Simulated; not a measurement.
# TaGe2: a short molecular-dynamics run

A trajectory of TaGe2, a distorted structure with 9 atoms that was not relaxed first: 40 steps of 1.5 fs at constant energy, with velocities drawn for 600 K.

All numbers below are computed with an electronic-structure code (DFT PBE, plane waves, PAW, scalar-relativistic, no spin polarisation).

The cell holds 9 atoms (Ge6Ta3): a = 4.775 Å, b = 4.776 Å, c = 6.508 Å, α = 89.99°, β = 90.02°, γ = 60.01°.

Structure file:

```cif
data_structure
_symmetry_space_group_name_H-M 'P 1'
_symmetry_Int_Tables_number 1
_cell_length_a 4.7751
_cell_length_b 4.7755
_cell_length_c 6.5078
_cell_angle_alpha 89.991
_cell_angle_beta 90.019
_cell_angle_gamma 60.010
_cell_volume 128.53
loop_
_atom_site_label
_atom_site_type_symbol
_atom_site_fract_x
_atom_site_fract_y
_atom_site_fract_z
_atom_site_occupancy
Ge1 Ge 0.16098 0.16890 0.52263 1
Ge2 Ge 0.85878 0.34420 0.85751 1
Ge3 Ge 0.66815 0.17813 0.17408 1
Ge4 Ge 0.86157 0.83520 0.49898 1
Ge5 Ge 0.15691 0.69147 0.84491 1
Ge6 Ge 0.31858 0.81738 0.19145 1
Ta1 Ta 0.50147 0.53219 0.51231 1
Ta2 Ta 0.47232 0.04688 0.81864 1
Ta3 Ta 0.99102 0.47330 0.17402 1
```

The structure above is the start of the run; the results belong to its end.

```
                             quantity                            value
                               length               40 steps of 1.5 fs
     temperature, first and last step                   600 and 1011 K
             temperature, second half  mean 1303 K, from 937 to 1942 K
        potential energy, second half      -81 meV/atom from the start
   largest change of the total energy                    0.25 meV/atom
mean square displacement, second half            Ta 0.053, Ge 0.053 Å²
```

What this shows: The temperature starts at 600 K and averages 1303 K in the second half, where it ranges from 937 to 1942 K; the start was no minimum (force components up to 4.1 eV/Å), and the potential energy that it sheds (81 meV/atom) turns into motion. The total energy strays from its start by at most 0.25 meV/atom, 0.2 % of the mean kinetic energy, so a step of 1.5 fs is short enough over this time. The farthest move is 0.40 Å, against a mean nearest distance of 2.4 Å at the start: no atom has changed site so far. 60 fs on 9 atoms is far too short and small for converged averages. The k-mesh is coarse for this cell.

Q: Write an input and a launch command for the first run that leads to these results.

One input that does so (others would too):

File input.yaml:

```yaml
crystal:
  lattice:
    - [2.387803, 4.135212, -0.000806]
    - [-2.388237, 4.135463, 0.000366]
    - [-0.001598, -0.000347, 6.5078]
  atoms:
    - { symbol: Ge, position: [0.160981, 0.168904, 0.522633] }
    - { symbol: Ge, position: [0.858784, 0.344202, 0.857507] }
    - { symbol: Ge, position: [0.66815, 0.178129, 0.174081] }
    - { symbol: Ge, position: [0.861571, 0.835203, 0.498981] }
    - { symbol: Ge, position: [0.156907, 0.691471, 0.844911] }
    - { symbol: Ge, position: [0.318578, 0.81738, 0.191453] }
    - { symbol: Ta, position: [0.501466, 0.532188, 0.512311] }
    - { symbol: Ta, position: [0.47232, 0.046879, 0.818639] }
    - { symbol: Ta, position: [0.991016, 0.473301, 0.174023] }
kpoints:
  mp_grid: { grid: [4, 4, 2] }
magnetization:
  spin_polarized: false
scf:
  occupations: { method: fermi_dirac, width: 0.05 }
hamiltonian:
  pseudopotentials: { kind: paw }
  xc: pbe
basis:
  ecutwfc: 420
md:
  timestep: 1.5
  n_steps: 40
  ensemble: nve
  temperature: 600.0
  initial_velocities: maxwell_boltzmann
  seed: 86347
```

Launch:

```console
dft run input.yaml --threads 2 --pin off --max-ram 2560MiB --backend cpu --events-out ev --progress --plain --runs-dir out
```

Timing: the run behind this (9 atoms in its input) took 5.8 min on 2 threads (processor not recorded). The program was a development build.
